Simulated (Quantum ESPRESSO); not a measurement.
# GaF (P1) in Quantum ESPRESSO: convergence with k mesh

Aim: find how far k mesh must go before the results for GaF settle, at PBE. This setting moves, with any that are tied to it; all else stays.

Everything below comes from runs of Quantum ESPRESSO 7.5. Logs are shortened: lines on timing, memory, paths and dates and some standing lists are left out, and cuts for length are marked.

### Step 1. The cell of the first run

The typed cell holds 2 atoms: a = 4.025 Å, b = 4.025 Å, c = 4.025 Å, α = 60.00°, β = 60.00°, γ = 60.00°.

The cell was built by a generator and needn't be a form met in nature.

The cell isn't the ideal one: atoms moved at random, drawn with an rms of 0.1 Å.

### Step 2. With k mesh 1 × 1 × 1

pw.in reads:

```
&CONTROL
  calculation = 'scf'
  prefix = 'pwscf'
  outdir = './tmp'
  pseudo_dir = './pseudo'
  tprnfor = .true.
  tstress = .true.
  disk_io = 'nowf'
/
&SYSTEM
  ibrav = 0
  nat = 2
  ntyp = 2
  ecutwfc = 97
  nbnd = 16
  occupations = 'smearing'
  smearing = 'mv'
  degauss = 0.00999582
/
&ELECTRONS
  conv_thr = 4d-10
  electron_maxstep = 120
  mixing_beta = 0.5
/
ATOMIC_SPECIES
Ga    69.7230 Ga.upf
F     18.9984 F.upf
CELL_PARAMETERS angstrom
   0.0000000000    2.8462400000    2.8462400000
   2.8462400000    0.0000000000    2.8462400000
   2.8462400000    2.8462400000    0.0000000000
ATOMIC_POSITIONS crystal
Ga     0.2605340000    0.2540080000    0.2564720000
F     -0.0089150000    0.0024480000    0.0044100000
K_POINTS automatic
1 1 1 0 0 0
```

Potentials or basis: unnamed-code NC SR PBE.

Launch:

```bash
$ OMP_NUM_THREADS=1 pw.x -in pw.in > pw.out
```

pw.out:

```text
[... set-up lines left out ...]
     Self-consistent Calculation

     iteration #  1     ecut=    97.00 Ry     beta= 0.50
     Davidson diagonalization with overlap
     ethr =  1.00E-02,  avg # of iterations =  8.0

     total energy              =    -203.17435865 Ry
     estimated scf accuracy    <       0.42615829 Ry

     iteration #  2     ecut=    97.00 Ry     beta= 0.50
     Davidson diagonalization with overlap
     ethr =  2.13E-03,  avg # of iterations =  2.0

     total energy              =    -203.29008898 Ry
     estimated scf accuracy    <       0.07983293 Ry

     iteration #  3     ecut=    97.00 Ry     beta= 0.50
     Davidson diagonalization with overlap
     ethr =  3.99E-04,  avg # of iterations =  2.0

     total energy              =    -203.30028954 Ry
     estimated scf accuracy    <       0.00564178 Ry

     iteration #  4     ecut=    97.00 Ry     beta= 0.50
     Davidson diagonalization with overlap
     ethr =  2.82E-05,  avg # of iterations =  2.0

     total energy              =    -203.30085040 Ry
     estimated scf accuracy    <       0.00013819 Ry

     iteration #  5     ecut=    97.00 Ry     beta= 0.50
     Davidson diagonalization with overlap
     c_bands:  1 eigenvalues not converged
     ethr =  6.91E-07,  avg # of iterations = 20.0

     total energy              =    -203.30088445 Ry
     estimated scf accuracy    <       0.00001205 Ry

     iteration #  6     ecut=    97.00 Ry     beta= 0.50
     Davidson diagonalization with overlap
     ethr =  6.02E-08,  avg # of iterations =  2.0

     total energy              =    -203.30088599 Ry
     estimated scf accuracy    <       0.00000406 Ry

     iteration #  7     ecut=    97.00 Ry     beta= 0.50
     Davidson diagonalization with overlap
     ethr =  2.03E-08,  avg # of iterations =  2.0

     total energy              =    -203.30088663 Ry
     estimated scf accuracy    <       0.00000006 Ry

     iteration #  8     ecut=    97.00 Ry     beta= 0.50
     Davidson diagonalization with overlap
     ethr =  3.10E-10,  avg # of iterations =  2.0

     total energy              =    -203.30088665 Ry
     estimated scf accuracy    <       0.00000002 Ry

     iteration #  9     ecut=    97.00 Ry     beta= 0.50
     Davidson diagonalization with overlap
     ethr =  8.92E-11,  avg # of iterations =  2.0

     total energy              =    -203.30088666 Ry
     estimated scf accuracy    <          1.8E-09 Ry

     iteration # 10     ecut=    97.00 Ry     beta= 0.50
     Davidson diagonalization with overlap
     ethr =  9.06E-12,  avg # of iterations =  2.0

     End of self-consistent calculation

          k = 0.0000 0.0000 0.0000 (  5029 PWs)   bands (ev):

   -17.7991 -12.0545 -12.0515 -12.0373 -12.0224 -12.0217  -1.6604   0.5057
     0.5988   0.7078   8.7415   8.8537   8.9677  12.0231  15.8292  15.9666

     the Fermi energy is     3.6444 ev

!    total energy              =    -203.30088666 Ry
     estimated scf accuracy    <          8.9E-11 Ry
     smearing contrib. (-TS)   =       0.00000000 Ry
     internal energy E=F+TS    =    -203.30088666 Ry

     The total energy is F=E-TS. E is the sum of the following terms:
     one-electron contribution =    -114.72235030 Ry
     hartree contribution      =      71.36969488 Ry
     xc contribution           =     -53.49759111 Ry
     ewald contribution        =    -106.45064012 Ry

     convergence has been achieved in  10 iterations

     Forces acting on atoms (cartesian axes, Ry/au):

     atom    1 type  1   force =     0.00097445    0.00742853    0.00725203
     atom    2 type  2   force =    -0.00097445   -0.00742853   -0.00725203

     Total force =     0.014746     Total SCF correction =     0.000008

     Computing stress (Cartesian axis) and pressure

          total   stress  (Ry/bohr**3)                   (kbar)     P=      -86.57
  -0.00059025   0.00002428   0.00002484          -86.83        3.57        3.65
   0.00002428  -0.00058754   0.00000753            3.57      -86.43        1.11
   0.00002484   0.00000753  -0.00058767            3.65        1.11      -86.45

=------------------------------------------------------------------------------=
   JOB DONE.
=------------------------------------------------------------------------------=
```

Run time: 2.4 s. Hardware: 1 thread of Arm Neoverse V1, shared host; peak memory 0.06 GiB.

What came out:

```
Free energy            : -2766.0495 eV
Pressure               : -8.7 GPa
Largest force          : 0.268 eV/Å
Band gap on the k mesh : 8.03 eV, direct
```

### Step 3. With k mesh 2 × 2 × 2

Changes to pw.in since step 2:

```diff
@@ -35,2 +35,2 @@
 K_POINTS automatic
-1 1 1 0 0 0
+2 2 2 0 0 0
```

Potentials or basis: unnamed-code NC SR PBE.

Launch:

```bash
$ OMP_NUM_THREADS=1 pw.x -in pw.in > pw.out
```

It took 10 s on 1 thread of Arm Neoverse V1, shared host; peak memory 0.07 GiB.

What came out:

| Quantity | Value |
| --- | --- |
| Free energy | -2764.4161 eV |
| Pressure | 1.7 GPa |
| Largest force | 0.008 eV/Å |
| Band gap on the k mesh | 2.34 eV, direct |

### Step 4. With k mesh 3 × 3 × 3

Changes to pw.in since step 3:

```diff
@@ -35,2 +35,2 @@
 K_POINTS automatic
-2 2 2 0 0 0
+3 3 3 0 0 0
```

Launch:

```bash
$ OMP_NUM_THREADS=1 pw.x -in pw.in > pw.out
```

Run time: 19 s. Hardware: 1 thread of Arm Neoverse V1, shared host; peak memory 0.08 GiB.

Results:

* Free energy: -2764.5592 eV
* Pressure: -0.1 GPa
* Largest force: 0.021 eV/Å
* Band gap on the k mesh: 3.44 eV, indirect (least direct gap 3.63 eV)

### Step 5. With k mesh 4 × 4 × 4

Changes to pw.in since step 4:

```diff
@@ -35,2 +35,2 @@
 K_POINTS automatic
-3 3 3 0 0 0
+4 4 4 0 0 0
```

Launch:

```bash
$ OMP_NUM_THREADS=1 pw.x -in pw.in > pw.out
```

Wall time 47 s (1 thread of Arm Neoverse V1, shared host); peak memory 0.1 GiB.

What came out:

* Free energy: -2764.5493 eV
* Pressure: 0.0 GPa
* Largest force: 0.020 eV/Å
* Band gap on the k mesh: 2.26 eV, indirect (least direct gap 2.27 eV)

### Step 6. With k mesh 5 × 5 × 5

Changes to pw.in since step 5:

```diff
@@ -35,2 +35,2 @@
 K_POINTS automatic
-4 4 4 0 0 0
+5 5 5 0 0 0
```

Potentials or basis: unnamed-code NC SR PBE.

Launch:

```bash
$ OMP_NUM_THREADS=1 pw.x -in pw.in > pw.out
```

It took 81 s on 1 thread of Arm Neoverse V1, shared host; peak memory 0.14 GiB.

It converged, with:

```yaml
Free_energy: -2764.5501 eV
Pressure: 0.0 GPa
Largest_force: 0.021 eV/Å
Band_gap_on_the_k_mesh: 2.70 eV, indirect (least direct gap 2.79 eV)
```

### Step 7. With k mesh 6 × 6 × 6

Changes to pw.in since step 6:

```diff
@@ -35,2 +35,2 @@
 K_POINTS automatic
-5 5 5 0 0 0
+6 6 6 0 0 0
```

Launch:

```bash
$ OMP_NUM_THREADS=1 pw.x -in pw.in > pw.out
```

Run time: 2.4 min. Hardware: 1 thread of Arm Neoverse V1, shared host; peak memory 0.2 GiB.

Results (log left out):

- Free energy: -2764.5500 eV
- Pressure: 0.0 GPa
- Largest force: 0.021 eV/Å
- Band gap on the k mesh: 2.27 eV, indirect (least direct gap 2.27 eV)

### Step 8. With k mesh 7 × 7 × 7

Changes to pw.in since step 7:

```diff
@@ -35,2 +35,2 @@
 K_POINTS automatic
-6 6 6 0 0 0
+7 7 7 0 0 0
```

Launch:

```bash
$ OMP_NUM_THREADS=1 pw.x -in pw.in > pw.out
```

It took 3.7 min on 1 thread of Arm Neoverse V1, shared host; peak memory 0.27 GiB.

It converged, with:

* Free energy: -2764.5500 eV
* Pressure: 0.0 GPa
* Largest force: 0.021 eV/Å
* Band gap on the k mesh: 2.49 eV, indirect (least direct gap 2.54 eV)

### Step 9. With k mesh 8 × 8 × 8

Changes to pw.in since step 8:

```diff
@@ -35,2 +35,2 @@
 K_POINTS automatic
-7 7 7 0 0 0
+8 8 8 0 0 0
```

Potentials or basis: unnamed-code NC SR PBE.

Launch:

```bash
$ OMP_NUM_THREADS=1 pw.x -in pw.in > pw.out
```

It took 5.6 min on 1 thread of Arm Neoverse V1, shared host; peak memory 0.38 GiB.

It converged, with:

```yaml
Free_energy: -2764.5500 eV
Pressure: 0.0 GPa
Largest_force: 0.021 eV/Å
Band_gap_on_the_k_mesh: 2.26 eV, indirect (least direct gap 2.27 eV)
```

### Step 10. Result

```tsv
k mesh	energy less the tightest run, at zero smearing (meV/atom)	pressure (GPa)	largest force (eV/Å)	gap on the mesh (eV)	SCF cycles	CPU time (s)	peak memory (GiB)
1 × 1 × 1	-749.72	-8.66	0.268	8.034	10	2.4	0.06
2 × 2 × 2	66.97	1.72	0.008	2.336	10	10	0.07
3 × 3 × 3	-4.60	-0.11	0.021	3.436	11	19	0.08
4 × 4 × 4	0.36	0.04	0.020	2.265	11	47	0.1
5 × 5 × 5	-0.03	0.03	0.021	2.696	11	81	0.14
6 × 6 × 6	0.00	0.03	0.021	2.265	11	140	0.2
7 × 7 × 7	0.00	0.03	0.021	2.495	11	220	0.27
8 × 8 × 8	0.00	0.03	0.021	2.265	11	340	0.38
```

Against the tightest run, the energy stays within 1 meV/atom from 4 × 4 × 4 on; the pressure stays within 0.1 GPa from 4 × 4 × 4 on; the largest force stays within 0.005 eV/Å from 3 × 3 × 3 on. Not settled before the last step: the gap on the mesh (to 0.01 eV). Meshes of other sizes hit other points, so gaps and Fermi surfaces needn't settle smoothly. The tightest run that finished is the yardstick and may itself not be fully converged.

Caveats: this smearing can shift energies of a crystal with a gap.
